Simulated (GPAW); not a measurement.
# Au (Pm-3m) in GPAW: settings compared

The runs below take Au through relaxation of cell and atoms, with PBEsol, PBEsol+D3.

Everything below comes from runs of GPAW 26.7.0. Logs are shortened: lines on timing, memory, paths and dates and some standing lists are left out, and cuts for length are marked. The log counts tension as positive stress, the text compression.

**1. The structure**

It takes space group Pm-3m (No. 221, cubic). Conventional cell: a = 2.748 Å, b = 2.748 Å, c = 2.748 Å, α = 90.00°, β = 90.00°, γ = 90.00°. Au (site symmetry m-3m) is surrounded by 6 Au at 2.75 Å.

The cell was built by a generator and needn't be a form met in nature.

**2. Relaxation of cell and atoms, PBEsol**

run.py reads:

```python
from ase.filters import FrechetCellFilter
from ase.io import read, write
from ase.optimize import BFGS
from gpaw import GPAW, PW, setup_paths

setup_paths.insert(0, '.')

atoms = read('POSCAR')

calc = GPAW(mode=PW(600),
            xc='PBEsol',
            kpts={'size': (10, 10, 10), 'gamma': True},
            occupations={'name': 'fermi-dirac', 'width': 0.05},
            nbands=14,
            convergence={'density': 1e-05, 'forces': 0.0001},
            maxiter=150,
            txt='gpaw.txt')
atoms.calc = calc
opt = BFGS(FrechetCellFilter(atoms), trajectory='relax.traj', logfile='-')
done = opt.run(fmax=0.02, steps=60)
calc.write('gs.gpw')
write('result.traj', atoms)
print('Converged:', done)
print('Cell:', atoms.cell.cellpar().round(4))
print('Volume:', round(atoms.get_volume(), 4))
print(atoms.get_scaled_positions().round(5))
```

POSCAR reads:

```
Au
1.0
    2.7484100000      0.0000000000      0.0000000000
    0.0000000000      2.7484100000      0.0000000000
    0.0000000000      0.0000000000      2.7484100000
Au
1
Direct
    0.5000000000      0.5000000000      0.5000000000
```

Potentials or basis: PAW data sets generated in the run's folder for this functional, pw.

Started as:

```bash
> gpaw-setup -f PBEsol Au
> OMP_NUM_THREADS=1 python run.py
```

gpaw.txt:

```text
__  _  _
 | _ |_)|_||  |
 |__||  | ||/\| - 26.7.0

Input parameters:
  mode=PW(ecut=600.0),
  convergence={'density': 1e-05, 'forces': 0.0001},
  kpts=MonkhorstPack(size=(10, 10, 10), gamma=True),
  maxiter=150,
  nbands=14,
  occupations=Occupations(name='fermi-dirac', width=0.05),
  xc=XC(name='PBEsol')

Diagonalizing LCAO Hamiltonian
Converting LCAO to pw mode
   .------.
  /|      |
 * |  Au  |
 | .------.
 |/      /
 *------*

Atoms  # Å, Bohr magnetons
|   | symbol |        x |        y |        z |    initial magnetic moments |
|---|--------|----------|----------|----------|-----------------------------|
| 0 |     Au | 1.374205 | 1.374205 | 1.374205 | ( 0.0000,  0.0000,  0.0000) |

Unit cell  # Å
| periodic |        x |        y |        z |  lengths |    angles |
|----------|----------|----------|----------|----------|-----------|
|      yes | 2.748410 | 0.000000 | 0.000000 | 2.748410 | 90.000000 |
|      yes | 0.000000 | 2.748410 | 0.000000 | 2.748410 | 90.000000 |
|      yes | 0.000000 | 0.000000 | 2.748410 | 2.748410 | 90.000000 |

Number of symmetries: 48
Symmetry operations  # r_c * U_cc + t_c -> r_c
|    | kind |            matrix            |
|----|------|------------------------------|
|  0 |  E   |  1, 0, 0,  0, 1, 0,  0, 0, 1 |
|  1 |  σ   |  1, 0, 0,  0, 1, 0,  0, 0,-1 |
|  2 |  σ   |  1, 0, 0,  0, 0, 1,  0, 1, 0 |
|  3 |  C4  |  1, 0, 0,  0, 0, 1,  0,-1, 0 |
|  4 |  C4  |  1, 0, 0,  0, 0,-1,  0, 1, 0 |
|  5 |  σ   |  1, 0, 0,  0, 0,-1,  0,-1, 0 |
|  6 |  σ   |  1, 0, 0,  0,-1, 0,  0, 0, 1 |
|  7 |  C2  |  1, 0, 0,  0,-1, 0,  0, 0,-1 |
|  8 |  σ   |  0, 1, 0,  1, 0, 0,  0, 0, 1 |
|  9 |  C2  |  0, 1, 0,  1, 0, 0,  0, 0,-1 |
| 10 |  C3  |  0, 1, 0,  0, 0, 1,  1, 0, 0 |
| 11 |  S6  |  0, 1, 0,  0, 0, 1, -1, 0, 0 |
| 12 |  S6  |  0, 1, 0,  0, 0,-1,  1, 0, 0 |
| 13 |  C3  |  0, 1, 0,  0, 0,-1, -1, 0, 0 |
| 14 |  C4  |  0, 1, 0, -1, 0, 0,  0, 0, 1 |
| 15 |  S4  |  0, 1, 0, -1, 0, 0,  0, 0,-1 |
| 16 |  C3  |  0, 0, 1,  1, 0, 0,  0, 1, 0 |
| 17 |  S6  |  0, 0, 1,  1, 0, 0,  0,-1, 0 |
| 18 |  σ   |  0, 0, 1,  0, 1, 0,  1, 0, 0 |
| 19 |  C4  |  0, 0, 1,  0, 1, 0, -1, 0, 0 |
| 20 |  C2  |  0, 0, 1,  0,-1, 0,  1, 0, 0 |
| 21 |  S4  |  0, 0, 1,  0,-1, 0, -1, 0, 0 |
| 22 |  S6  |  0, 0, 1, -1, 0, 0,  0, 1, 0 |
| 23 |  C3  |  0, 0, 1, -1, 0, 0,  0,-1, 0 |
| 24 |  S6  |  0, 0,-1,  1, 0, 0,  0, 1, 0 |
| 25 |  C3  |  0, 0,-1,  1, 0, 0,  0,-1, 0 |
| 26 |  C4  |  0, 0,-1,  0, 1, 0,  1, 0, 0 |
| 27 |  σ   |  0, 0,-1,  0, 1, 0, -1, 0, 0 |
| 28 |  S4  |  0, 0,-1,  0,-1, 0,  1, 0, 0 |
| 29 |  C2  |  0, 0,-1,  0,-1, 0, -1, 0, 0 |
| 30 |  C3  |  0, 0,-1, -1, 0, 0,  0, 1, 0 |
| 31 |  S6  |  0, 0,-1, -1, 0, 0,  0,-1, 0 |
| 32 |  C4  |  0,-1, 0,  1, 0, 0,  0, 0, 1 |
| 33 |  S4  |  0,-1, 0,  1, 0, 0,  0, 0,-1 |
[... 155 lines left out ...]
Fermi level: 6.466
Eigenvalues  # (at kpt = [0.000, 0.000, 0.000])
| band index |      eig [eV] | occ [0-2] |
|------------|---------------|-----------|
|          0 |        -1.307 |     2.000 |
|          1 |         0.892 |     2.000 |
|          2 |         0.892 |     2.000 |
|          3 |         5.063 |     2.000 |
|          4 |         5.063 |     2.000 |
|          5 |         5.063 |     2.000 |
|          6 |        20.613 |     0.000 |
|          7 |        20.613 |     0.000 |
|          8 |        20.613 |     0.000 |
|          9 |        25.089 |     0.000 |
|         10 |        27.445 |     0.000 |
|         11 |        27.445 |     0.000 |
|         12 |        35.465 |     0.000 |
|         13 |        35.465 |     0.000 |

No gap
No difference between direct/indirect transitions

Stress tensor  # eV/Ang^3
|        x |        y |        z |
|----------|----------|----------|
| 0.027379 | 0.000000 | 0.000000 |
| 0.000000 | 0.027379 | 0.000000 |
| 0.000000 | 0.000000 | 0.027379 |

Forces  # eV/Ang
|       x |        y |       z |
|---------|----------|---------|
| 0.00000 | -0.00000 | 0.00000 |  # Au   0

Interpolating wave functions to new cell

       Au

Atoms  # Å, Bohr magnetons
|   | symbol |        x |        y |        z |    initial magnetic moments |
|---|--------|----------|----------|----------|-----------------------------|
| 0 |     Au | 1.363091 | 1.363091 | 1.363091 | ( 0.0000,  0.0000,  0.0000) |

Unit cell  # Å
| periodic |         x |         y |        z |  lengths |    angles |
|----------|-----------|-----------|----------|----------|-----------|
|      yes |  2.726183 | -0.000000 | 0.000000 | 2.726183 | 90.000000 |
|      yes | -0.000000 |  2.726183 | 0.000000 | 2.726183 | 90.000000 |
|      yes |  0.000000 |  0.000000 | 2.726183 | 2.726183 | 90.000000 |

Number of symmetries: 48
Symmetry operations  # r_c * U_cc + t_c -> r_c
|    | kind |            matrix            |
|----|------|------------------------------|
|  0 |  E   |  1, 0, 0,  0, 1, 0,  0, 0, 1 |
|  1 |  σ   |  1, 0, 0,  0, 1, 0,  0, 0,-1 |
|  2 |  σ   |  1, 0, 0,  0, 0, 1,  0, 1, 0 |
|  3 |  C4  |  1, 0, 0,  0, 0, 1,  0,-1, 0 |
|  4 |  C4  |  1, 0, 0,  0, 0,-1,  0, 1, 0 |
|  5 |  σ   |  1, 0, 0,  0, 0,-1,  0,-1, 0 |
|  6 |  σ   |  1, 0, 0,  0,-1, 0,  0, 0, 1 |
|  7 |  C2  |  1, 0, 0,  0,-1, 0,  0, 0,-1 |
|  8 |  σ   |  0, 1, 0,  1, 0, 0,  0, 0, 1 |
|  9 |  C2  |  0, 1, 0,  1, 0, 0,  0, 0,-1 |
| 10 |  C3  |  0, 1, 0,  0, 0, 1,  1, 0, 0 |
| 11 |  S6  |  0, 1, 0,  0, 0, 1, -1, 0, 0 |
| 12 |  S6  |  0, 1, 0,  0, 0,-1,  1, 0, 0 |
| 13 |  C3  |  0, 1, 0,  0, 0,-1, -1, 0, 0 |
| 14 |  C4  |  0, 1, 0, -1, 0, 0,  0, 0, 1 |
| 15 |  S4  |  0, 1, 0, -1, 0, 0,  0, 0,-1 |
| 16 |  C3  |  0, 0, 1,  1, 0, 0,  0, 1, 0 |
| 17 |  S6  |  0, 0, 1,  1, 0, 0,  0,-1, 0 |
| 18 |  σ   |  0, 0, 1,  0, 1, 0,  1, 0, 0 |
| 19 |  C4  |  0, 0, 1,  0, 1, 0, -1, 0, 0 |
| 20 |  C2  |  0, 0, 1,  0,-1, 0,  1, 0, 0 |
| 21 |  S4  |  0, 0, 1,  0,-1, 0, -1, 0, 0 |
| 22 |  S6  |  0, 0, 1, -1, 0, 0,  0, 1, 0 |
| 23 |  C3  |  0, 0, 1, -1, 0, 0,  0,-1, 0 |
| 24 |  S6  |  0, 0,-1,  1, 0, 0,  0, 1, 0 |
| 25 |  C3  |  0, 0,-1,  1, 0, 0,  0,-1, 0 |
| 26 |  C4  |  0, 0,-1,  0, 1, 0,  1, 0, 0 |
| 27 |  σ   |  0, 0,-1,  0, 1, 0, -1, 0, 0 |
| 28 |  S4  |  0, 0,-1,  0,-1, 0,  1, 0, 0 |
| 29 |  C2  |  0, 0,-1,  0,-1, 0, -1, 0, 0 |
| 30 |  C3  |  0, 0,-1, -1, 0, 0,  0, 1, 0 |
| 31 |  S6  |  0, 0,-1, -1, 0, 0,  0,-1, 0 |
| 32 |  C4  |  0,-1, 0,  1, 0, 0,  0, 0, 1 |
| 33 |  S4  |  0,-1, 0,  1, 0, 0,  0, 0,-1 |
[... 154 lines left out ...]
Fermi level: 6.785
Eigenvalues  # (at kpt = [0.000, 0.000, 0.000])
| band index |      eig [eV] | occ [0-2] |
|------------|---------------|-----------|
|          0 |        -1.177 |     2.000 |
|          1 |         1.056 |     2.000 |
|          2 |         1.056 |     2.000 |
|          3 |         5.396 |     2.000 |
|          4 |         5.396 |     2.000 |
|          5 |         5.396 |     2.000 |
|          6 |        21.106 |     0.000 |
|          7 |        21.106 |     0.000 |
|          8 |        21.106 |     0.000 |
|          9 |        25.687 |     0.000 |
|         10 |        28.064 |     0.000 |
|         11 |        28.064 |     0.000 |
|         12 |        36.089 |     0.000 |
|         13 |        36.089 |     0.000 |

No gap
No difference between direct/indirect transitions

Stress tensor  # eV/Ang^3
|        x |        y |        z |
|----------|----------|----------|
| 0.011213 | 0.000000 | 0.000000 |
| 0.000000 | 0.011213 | 0.000000 |
| 0.000000 | 0.000000 | 0.011213 |

Forces  # eV/Ang
|       x |       y |        z |
|---------|---------|----------|
| 0.00000 | 0.00000 | -0.00000 |  # Au   0

Interpolating wave functions to new cell

       Au

Atoms  # Å, Bohr magnetons
|   | symbol |        x |        y |        z |    initial magnetic moments |
|---|--------|----------|----------|----------|-----------------------------|
| 0 |     Au | 1.355742 | 1.355742 | 1.355742 | ( 0.0000,  0.0000,  0.0000) |

Unit cell  # Å
| periodic |         x |         y |         z |  lengths |    angles |
|----------|-----------|-----------|-----------|----------|-----------|
|      yes |  2.711484 | -0.000000 | -0.000000 | 2.711484 | 90.000000 |
|      yes | -0.000000 |  2.711484 |  0.000000 | 2.711484 | 90.000000 |
|      yes |  0.000000 |  0.000000 |  2.711484 | 2.711484 | 90.000000 |

Number of symmetries: 48
Symmetry operations  # r_c * U_cc + t_c -> r_c
|    | kind |            matrix            |
|----|------|------------------------------|
|  0 |  E   |  1, 0, 0,  0, 1, 0,  0, 0, 1 |
|  1 |  σ   |  1, 0, 0,  0, 1, 0,  0, 0,-1 |
|  2 |  σ   |  1, 0, 0,  0, 0, 1,  0, 1, 0 |
|  3 |  C4  |  1, 0, 0,  0, 0, 1,  0,-1, 0 |
|  4 |  C4  |  1, 0, 0,  0, 0,-1,  0, 1, 0 |
|  5 |  σ   |  1, 0, 0,  0, 0,-1,  0,-1, 0 |
|  6 |  σ   |  1, 0, 0,  0,-1, 0,  0, 0, 1 |
|  7 |  C2  |  1, 0, 0,  0,-1, 0,  0, 0,-1 |
|  8 |  σ   |  0, 1, 0,  1, 0, 0,  0, 0, 1 |
|  9 |  C2  |  0, 1, 0,  1, 0, 0,  0, 0,-1 |
| 10 |  C3  |  0, 1, 0,  0, 0, 1,  1, 0, 0 |
| 11 |  S6  |  0, 1, 0,  0, 0, 1, -1, 0, 0 |
| 12 |  S6  |  0, 1, 0,  0, 0,-1,  1, 0, 0 |
| 13 |  C3  |  0, 1, 0,  0, 0,-1, -1, 0, 0 |
| 14 |  C4  |  0, 1, 0, -1, 0, 0,  0, 0, 1 |
| 15 |  S4  |  0, 1, 0, -1, 0, 0,  0, 0,-1 |
| 16 |  C3  |  0, 0, 1,  1, 0, 0,  0, 1, 0 |
| 17 |  S6  |  0, 0, 1,  1, 0, 0,  0,-1, 0 |
| 18 |  σ   |  0, 0, 1,  0, 1, 0,  1, 0, 0 |
| 19 |  C4  |  0, 0, 1,  0, 1, 0, -1, 0, 0 |
| 20 |  C2  |  0, 0, 1,  0,-1, 0,  1, 0, 0 |
| 21 |  S4  |  0, 0, 1,  0,-1, 0, -1, 0, 0 |
| 22 |  S6  |  0, 0, 1, -1, 0, 0,  0, 1, 0 |
| 23 |  C3  |  0, 0, 1, -1, 0, 0,  0,-1, 0 |
| 24 |  S6  |  0, 0,-1,  1, 0, 0,  0, 1, 0 |
| 25 |  C3  |  0, 0,-1,  1, 0, 0,  0,-1, 0 |
| 26 |  C4  |  0, 0,-1,  0, 1, 0,  1, 0, 0 |
| 27 |  σ   |  0, 0,-1,  0, 1, 0, -1, 0, 0 |
| 28 |  S4  |  0, 0,-1,  0,-1, 0,  1, 0, 0 |
| 29 |  C2  |  0, 0,-1,  0,-1, 0, -1, 0, 0 |
| 30 |  C3  |  0, 0,-1, -1, 0, 0,  0, 1, 0 |
| 31 |  S6  |  0, 0,-1, -1, 0, 0,  0,-1, 0 |
| 32 |  C4  |  0,-1, 0,  1, 0, 0,  0, 0, 1 |
| 33 |  S4  |  0,-1, 0,  1, 0, 0,  0, 0,-1 |
[... 154 lines left out ...]
Fermi level: 7.003
Eigenvalues  # (at kpt = [0.000, 0.000, 0.000])
| band index |      eig [eV] | occ [0-2] |
|------------|---------------|-----------|
|          0 |        -1.088 |     2.000 |
|          1 |         1.164 |     2.000 |
|          2 |         1.164 |     2.000 |
|          3 |         5.621 |     2.000 |
|          4 |         5.621 |     2.000 |
|          5 |         5.621 |     2.000 |
|          6 |        21.441 |     0.000 |
|          7 |        21.441 |     0.000 |
|          8 |        21.441 |     0.000 |
|          9 |        26.093 |     0.000 |
|         10 |        28.483 |     0.000 |
|         11 |        28.483 |     0.000 |
|         12 |        36.511 |     0.000 |
|         13 |        36.511 |     0.000 |

No gap
No difference between direct/indirect transitions

Stress tensor  # eV/Ang^3
|         x |         y |         z |
|-----------|-----------|-----------|
| -0.000542 |  0.000000 |  0.000000 |
|  0.000000 | -0.000542 |  0.000000 |
|  0.000000 |  0.000000 | -0.000542 |

Forces  # eV/Ang
|       x |       y |       z |
|---------|---------|---------|
| 0.00000 | 0.00000 | 0.00000 |  # Au   0

# Writing to gs.gpw (mode='')
```

Run time: 24 s. Hardware: 1 thread of Arm Neoverse V1, shared host; peak memory 0.18 GiB.

Results:

```
Free energy                            : -3.5405 eV
Relaxed volume                         : 19.94 Å³/atom
Relaxed cell                           : a = 2.711 Å, b = 2.711 Å, c = 2.711 Å, α = 90.00°, β = 90.00°, γ = 90.00°
Space group after relaxing (to 0.05 Å) : Pm-3m (No. 221)
Energy gained by relaxing              : 11.0 meV/atom
Ionic steps                            : 3
Pressure after relaxing                : 0.1 GPa
Band gap on the k mesh                 : none (metal or under the smearing width)
```

Step by step:
| step | energy change (eV) | largest force (eV/Å) | pressure (GPa) | volume (Å³) |
| --- | --- | --- | --- | --- |
| 1 | 0.0000 | 0.0000 | -4.39 | 20.76 |
| 2 | -0.0094 | 0.0000 | -1.80 | 20.26 |
| 3 | -0.0110 | 0.0000 | 0.09 | 19.94 |

Final structure:
```xyz
1
Lattice="2.7115 0.0000 0.0000 0.0000 2.7115 0.0000 0.0000 0.0000 2.7115" Properties=species:S:1:pos:R:3 pbc="T T T"
Au    1.3557    1.3557    1.3557
```

Levels at points of the mesh, in eV from the Fermi level:
```tsv
k point	band 2	band 3	band 4	band 5	band 6	band 7	band 8	band 9
(0.00, 0.00, 0.00)	-5.84	-5.84	-1.38	-1.38	-1.38	14.44	14.44	14.44
(0.50, 0.00, 0.00)	-5.41	-2.92	-2.92	-1.24	-0.66	2.29	17.45	19.66
(0.50, 0.50, 0.00)	-5.04	-2.65	-2.65	-0.16	3.84	3.84	6.84	11.62
(0.50, 0.50, 0.50)	-5.09	-5.09	-0.06	-0.06	8.71	8.71	8.71	10.40
```

Caveat: with this Au data set, volumes or pressures lay over 1.5 % or 2 GPa off other programs in two to four cells of ten; the real-space grid changes only in steps as the cell moves. The run has no spin-orbit coupling, so splittings on Au are missing.

**3. Relaxation of cell and atoms, PBEsol+D3**

run.py, as its differences from that of step 2:

```diff
@@ -1 +1,2 @@
+from ase.calculators.mixing import SumCalculator
 from ase.filters import FrechetCellFilter
@@ -3,2 +4,3 @@
 from ase.optimize import BFGS
+from dftd3.ase import DFTD3
 from gpaw import GPAW, PW, setup_paths
@@ -17,3 +19,3 @@
             txt='gpaw.txt')
-atoms.calc = calc
+atoms.calc = SumCalculator([calc, DFTD3(method='pbesol', damping='d3zero')])
 opt = BFGS(FrechetCellFilter(atoms), trajectory='relax.traj', logfile='-')
```

POSCAR is that of step 2.

Potentials or basis: PAW data sets generated in the run's folder for this functional, pw.

Started as:

```bash
> gpaw-setup -f PBEsol Au
> OMP_NUM_THREADS=1 python run.py
```

It took 30 s on 1 thread of Arm Neoverse V1, shared host; peak memory 0.21 GiB.

It converged, with:

| Item | Value |
| --- | --- |
| Free energy | -4.1377 eV |
| Relaxed volume | 19.16 Å³/atom |
| Relaxed cell | a = 2.676 Å, b = 2.676 Å, c = 2.676 Å, α = 90.00°, β = 90.00°, γ = 90.00° |
| Space group after relaxing (to 0.05 Å) | Pm-3m (No. 221) |
| Energy gained by relaxing | 52.6 meV/atom |
| Ionic steps | 4 |
| Pressure after relaxing | -0.1 GPa |
| Band gap on the k mesh | none (metal or under the smearing width) |
| Dispersion energy per atom | -0.610 eV |

Step by step:
| step | energy change (eV) | largest force (eV/Å) | pressure (GPa) | volume (Å³) |
| --- | --- | --- | --- | --- |
| 1 | 0.0000 | 0.0000 | -9.68 | 20.76 |
| 2 | -0.0463 | 0.0000 | -3.79 | 19.67 |
| 3 | -0.0523 | 0.0000 | 0.81 | 19.06 |
| 4 | -0.0526 | 0.0000 | -0.06 | 19.16 |

Final structure:
```cif
data_structure
_symmetry_space_group_name_H-M 'P 1'
_symmetry_Int_Tables_number 1
_cell_length_a 2.6760
_cell_length_b 2.6760
_cell_length_c 2.6760
_cell_angle_alpha 90.000
_cell_angle_beta 90.000
_cell_angle_gamma 90.000
_cell_volume 19.16
loop_
_atom_site_label
_atom_site_type_symbol
_atom_site_fract_x
_atom_site_fract_y
_atom_site_fract_z
_atom_site_occupancy
Au1 Au 0.50000 0.50000 0.50000 1
```

Levels at points of the mesh, in eV from the Fermi level:
```
           k point  band 2  band 3  band 4  band 5  band 6  band 7  band 8  band 9
(0.00, 0.00, 0.00)   -6.15   -6.15   -1.40   -1.40   -1.40   14.69   14.69   14.69
(0.50, 0.00, 0.00)   -5.70   -3.05   -3.05   -1.24   -0.85    2.46   17.57   19.97
(0.50, 0.50, 0.00)   -5.29   -2.76   -2.76   -0.09    3.82    3.82    7.23   11.84
(0.50, 0.50, 0.50)   -5.38   -5.38    0.02    0.02    8.92    8.92    8.92   10.34
```

Caveat: with this Au data set, volumes or pressures lay over 1.5 % or 2 GPa off other programs in two to four cells of ten; the real-space grid changes only in steps as the cell moves; pairwise dispersion overbinds metals, which lowers pressure and volume.
